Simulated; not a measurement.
Input

```yaml
crystal:
  lattice:
    - [2.9509006245, 0.0, 0.0]
    - [-1.4754503122, 2.5555549049, 0.0]
    - [0.0, 0.0, 5.8838547557]
  atoms:
    - { symbol: Cd, position: [0.3333333333, 0.6666666667, 0.25] }
    - { symbol: Cd, position: [0.6666666667, 0.3333333333, 0.75] }
hamiltonian:
  xc: r2scan
  pseudopotentials:
    kind: paw
    paw:
      Cd: "pseudopotentials/Cd.paw"
basis:
  ecutwfc: 500
  fft_grid_basis: typed
kpoints:
  mp_grid: { grid: [20, 20, 9], shift: [0, 0, 0] }
magnetization:
  spin_polarized: false
scf:
  occupations: { method: fermi_dirac, width: 0.1 }
```

and its output:

```
Engine: dft, x86_64-unknown-linux-gnu
Pseudopotentials: kind: paw
Pseudopotential: Cd, paw, valence charge 20, recommended cutoff 500 eV (meta_gga) 
Functional definition: r2SCAN
  parameter k0 = 0.174
  parameter k1 = 0.065
  parameter a1 = 4.9479
  exchange = r2scan_x(k0 = k0, k1 = k1, a1 = a1)
  correlation = r2scan_c
Crystal: 2 atoms, lattice volume = 44.371 Å³
Basis set: ecut = 500 eV, 1113 PW (Γ), exchange–correlation on 96×96×180 points (64 copies of the dense FFT grid, shifted against one another)
Bands: 24, of which v1, the nominal top of the filled ones, is band 20 counted from 1 (19 counted from 0)
Symmetry: 24 space group operations
Space group: P63/mmc (ITA 194), of the structure as read, at distance tolerance 3.5e-5 Å
k-points: 220 of 3600
Non-local potential: Cd, projectors of the file, l = 0: 3, l = 1: 2, l = 2: 2, l = 3: 1
PAW form: soft (Blöchl's): semilocal exchange-correlation on the pseudo side does not see the compensation charge
PAW frozen core: Cd, regenerated for the run's functional (the file was generated under x = pbe(κ = 0.804, μ = 0.2195149727645171), c = pbe(β = 0.06672455060314922))
PAW one-centre angular grid: Cd, 590 points (default); XC on 160 Gauss nodes
Initial density: superposition of atomic densities (neutral atoms: chi_scale 0, normalization atom), corrected by the library's trained network
Initial wavefunctions: pseudopotential atomic-orbital guess
Functional: x = r2scan, c = r2scan; τ floored in thin density (d = 2e-4 eV/Å³)
SCF iter   1: F=—  HF=-16536.362434 eV  |F-HF|=—  |Δ(HF+E_count)|=         —  Δρ=6.18e-3  dr2=9.11e-3  dr2_τ=1.31e-2  ethr=1.77e-3  ⟨swp⟩=5.6  Hψ=20129  notcnv=0
SCF iter   2: F=—  HF=-16536.368229 eV  |F-HF|=—  |Δ(HF+E_count)|=   5.79e-3  Δρ=3.67e-3  dr2=3.35e-3  dr2_τ=5.03e-4  ethr=2.28e-5  ⟨swp⟩=2.0  Hψ=7681  notcnv=0
SCF iter   3: F=—  HF=-16536.368156 eV  |F-HF|=—  |Δ(HF+E_count)|=   7.26e-5  Δρ=5.22e-4  dr2=1.19e-4  dr2_τ=6.87e-6  ethr=8.37e-6  ⟨swp⟩=2.0  Hψ=7917  notcnv=0
SCF iter   4: F=—  HF=-16536.368243 eV  |F-HF|=—  |Δ(HF+E_count)|=   8.70e-5  Δρ=1.86e-4  dr2=2.68e-5  dr2_τ=3.20e-7  ethr=2.97e-7  ⟨swp⟩=3.0  Hψ=9835  notcnv=0
SCF iter   5: F=—  HF=-16536.368253 eV  |F-HF|=—  |Δ(HF+E_count)|=   9.55e-6  Δρ=9.19e-5  dr2=5.59e-6  dr2_τ=4.01e-8  ethr=6.71e-8  ⟨swp⟩=2.1  Hψ=7685  notcnv=0
SCF iter   6: F=—  HF=-16536.368256 eV  |F-HF|=—  |Δ(HF+E_count)|=   3.72e-6  Δρ=5.04e-5  dr2=1.22e-6  dr2_τ=1.89e-8  ethr=1.40e-8  ⟨swp⟩=2.4  Hψ=8226  notcnv=0
SCF iter   7: F=-16536.368257 eV  HF=-16536.368257 eV  |F-HF|=1.02e-7  |Δ(HF+E_count)|=   8.76e-7  Δρ=1.27e-5  dr2=9.59e-8  dr2_τ=1.74e-9  ethr=2.50e-10  ⟨swp⟩=1.0  Hψ=14098  notcnv=0
SCF 1 converged in 7 iterations: F = -16536.368257 eV  dr2 = 9.59e-8
SCF converged after 7 iterations
Free energy (F): -16536.368257 eV
Harris-Foulkes:  -16536.368257 eV  (|F-HF|=1.02e-7)
Internal energy: -16536.354417 eV  (E = F + TS)
E sigma→0 (E₀):  -16536.361337 eV
Entropy (-TS):   -0.013841 eV (-6.920 meV/atom)
Fermi energy:    14.197949 eV
--- Per-component energies (eV) ---
  E_band       = -857.040767
  E_kinetic    = 1010.787961
  E_local      = -6013.408009  (includes V_loc(G=0)·N_el)
  E_nonlocal   = 65.378938
  E_hartree    = 2827.887900
  E_xc         = -337.830082
  E_vxc        = -494.179911  (∫ρ·V_xc dr)
  E_paw        = -8208.525840  (= ΣΔE_a)
  E_vpaw       = -1116.610524  (= ΣTr[D̂ρ^β])
  E_aug_tail   = 0.000012  (compensation charges beyond the density's cutoff)
  E_vtau       = 35.224813  (kinetic-family band-sum trace: ∫τ·v_τ [+ j·A + Jᵃ·Aᵃ] dr)
  E_ewald      = -5879.515755
  E_core_change = -1.129541  (= ΣΔE_core)
  E_smearing   = -0.013841  (= −TS)
  E_closure    = 0.000000  (closes the sum)
  Σ components = -16536.368257   (vs F -16536.368257, Δ=0.00e0)
```

Run time: the run behind this (2 atoms in its input) took 21 s on one thread (processor not recorded). The program was a development build.
